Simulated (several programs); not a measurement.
What each method gives for RuF2 (1T monolayer)

A free-standing 1T monolayer of RuF2, relaxed with r2SCAN in the unnamed code, was computed with several methods. The sheet's in-plane cell has a = 3.227 Å, b = 3.227 Å (γ = 120.0°), and its outermost atoms lie 1.99 Å apart along the normal. Ru has 6 F at 2.11 Å; F has 3 Ru at 2.11 Å. The structure was generated, not taken from experiment, and needn't be the ground state; spin polarisation is off.

```
CELL_PARAMETERS angstrom
3.22710 0.00000 0.00000
-1.61355 2.79475 0.00000
0.00000 0.00000 28.41758
ATOMIC_POSITIONS crystal
Ru 0.00000 0.00000 0.31671
F 0.33333 0.66667 0.35164
F 0.66667 0.33333 0.28177
```
Two periodic directions, a and b.

Gaps and times are for a single point on this cell. Times are rough, from shared hosts (AMD EPYC 7R13 Processor; Arm Neoverse V2; NVIDIA H100 80GB HBM3), and each method has its own mesh and cell size. PM6 (MOPAC), PM7 (MOPAC), GFN1-xTB (tblite), GFN2-xTB (tblite) treat a cluster of cells at its zone centre, which samples few k points: where these miss a band edge, the gap comes out too large for that reason alone. Gaps from k meshes are read at a limited set of points (mesh, symmetry points, PBE's band edges), so each method's own least gap may be somewhat smaller. xTB and the PM methods were fitted mostly to molecules, and can miss a solid's gap by electronvolts. Minimal bases can be far off for gaps. Times of the plane-wave ladder aren't listed, since it ran on unlike processors and cards. GLLB-SC's gap includes the derivative discontinuity. d marks a direct gap, i an indirect one (no mark: not told apart), a dash a value that wasn't computed or didn't pass its checks.

```tsv
method	kind	gap (eV)	atoms computed	processor time
GFN1-xTB (tblite)	tight binding	1.12	cluster	–
GFN2-xTB (tblite)	tight binding	0.91	cluster	–
light PBE (260 eV and a coarse mesh)	light plane-wave	0.78 i	3	1.7 s
LDA	semilocal	0.68 i	3	–
PBE	semilocal	0.87 i	3	–
PBE/single zeta (GPAW)	small basis	0.79 i	3	–
PM7 (MOPAC)	semi-empirical	3.56	cluster	–
r2SCAN	semilocal	1.51 i	3	–
PBE+SOC	semilocal	0.89 i	3	–
PM6 (MOPAC)	semi-empirical	3.18	cluster	–
Hartree-Fock	exact exchange	11.61 d	3	–
HSE06+SOC	hybrid	3.33 i	3	–
HSE06	hybrid	3.32 i	3	–
PBE0	hybrid	4.13 i	3	–
r2SCAN0	hybrid	4.61 i	3	–
GLLB-SC (GPAW)	model potential	2.37	3	–
```

Against HSE06 (3.32 eV) and with closed or daggered gaps left aside, the nearest gap at the points sampled is that of HSE06+SOC (+0.01 eV) and the farthest that of Hartree-Fock (+8.29 eV). HSE06 is only a yardstick of convenience, and nearness to it can be luck.

Only the rows marked +SOC include spin-orbit coupling.
